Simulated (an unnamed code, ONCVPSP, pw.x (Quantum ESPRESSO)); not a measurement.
# Equation-of-state test of one ONCV potential (Cl)

- Element: chlorine
- Generator: ONCVPSP 4.0.1
- Type: optimised norm-conserving Vanderbilt (ONCV)
- Functional: PBEsol
- Relativity: scalar-relativistic
- Frozen core: [Ne]
- Valence charge: 7
- Reference configuration: 3s1 3p6
- Partial waves: 3s: rc 1.15 bohr, ncon 4, nbas 8, qcut 5.2 1/bohr, 1 projector; 3p: rc 1.15 bohr, ncon 3, nbas 8, qcut 6.7 1/bohr, 1 projector
- Local potential: polynomial inside 1.05 bohr (lpopt 5, dvloc0 0 Ha)
- Core correction: none

Atomic tests: cutoffs needed: 18 Ha and 54 Ha (the cutoffs (Ha) at which the residual kinetic energy of the hardest occupied pseudo-wave falls to 1 and 0.1 mHa per electron); ghost test: no bound ghost flagged; GHOST(+) flagged for s at 70.1 eV; largest excitation error: +19 meV (all-electron minus pseudo) for 3s2 3p3, out of 4 test configurations.

Crystal test: fcc Cl in pw.x 7.5, no spin, 13³ k-points, Fermi–Dirac smearing 0.01 Ry, cutoffs 125/500 Ry. The lattice is a test structure that the element need not adopt, and mesh and smearing are coarse.

pw.x input:

```
&control
  calculation='scf', prefix='x', pseudo_dir='./', outdir='./tmp', tstress=.true., disk_io='low'
/
&system
  ibrav=0, nat=1, ntyp=1, ecutwfc=125, ecutrho=500, nbnd=11,
  occupations='smearing', smearing='fd', degauss=0.01
/
&electrons
  conv_thr=1e-09, mixing_beta=0.4, electron_maxstep=70
/
ATOMIC_SPECIES
Cl 1.0 Cl.UPF
CELL_PARAMETERS angstrom
  0.00000000 2.12900054 2.12900054
  2.12900054 0.00000000 2.12900054
  2.12900054 2.12900054 0.00000000
ATOMIC_POSITIONS crystal
Cl 0.0000 0.0000 0.0000
K_POINTS automatic
13 13 13 0 0 0
```

```bash
pw.x < Cl.scf.in > Cl.scf.out
```

Problem. How does the run end?

Solution. It converges; the pressure is 0.38 GPa against -0.05 GPa from all-electron LAPW.  The log shows:

```
Message from routine setup:
     using ibrav=0 with symmetry is DISCOURAGED, use correct ibrav instead
     lattice parameter (alat)  =       5.6897  a.u.
     unit-cell volume          =     130.2429 (a.u.)^3
     number of electrons       =         7.00
     number of Kohn-Sham states=           11
     kinetic-energy cutoff     =     125.0000  Ry
     charge density cutoff     =     500.0000  Ry
     scf convergence threshold =      1.0E-09
     Exchange-correlation= PBESOL
     number of k points=    84  Fermi-Dirac smearing, width (Ry)=  0.0100
     iteration #  1     ecut=   125.00 Ry     beta= 0.40
     total energy              =     -29.88675121 Ry
     estimated scf accuracy    <       0.00488143 Ry
     iteration #  2     ecut=   125.00 Ry     beta= 0.40
     total energy              =     -29.88671092 Ry
     estimated scf accuracy    <       0.00066363 Ry
     iteration #  3     ecut=   125.00 Ry     beta= 0.40
     total energy              =     -29.88683383 Ry
     estimated scf accuracy    <       0.00000393 Ry
     iteration #  4     ecut=   125.00 Ry     beta= 0.40
     total energy              =     -29.88683476 Ry
     estimated scf accuracy    <       0.00000026 Ry
     iteration #  5     ecut=   125.00 Ry     beta= 0.40
     total energy              =     -29.88683481 Ry
     estimated scf accuracy    <          1.0E-09 Ry
     iteration #  6     ecut=   125.00 Ry     beta= 0.40
     the Fermi energy is     4.3842 ev
!    total energy              =     -29.88683482 Ry
     estimated scf accuracy    <          2.5E-11 Ry
     smearing contrib. (-TS)   =      -0.00680192 Ry
     The total energy is F=E-TS. E is the sum of the following terms:
     one-electron contribution =       0.58181332 Ry
     hartree contribution      =       3.08590386 Ry
     xc contribution           =      -5.62760175 Ry
     ewald contribution        =     -27.92014832 Ry
     convergence has been achieved in   6 iterations
          total   stress  (Ry/bohr**3)                   (kbar)     P=        3.80
```

One of the runs behind this, made with ONCVPSP, took 2 s of wall time on one thread of AMD EPYC 9R14. The command was `oncvpsp.x < Cl.dat > Cl.out`. The machine was shared, so the time is rough.
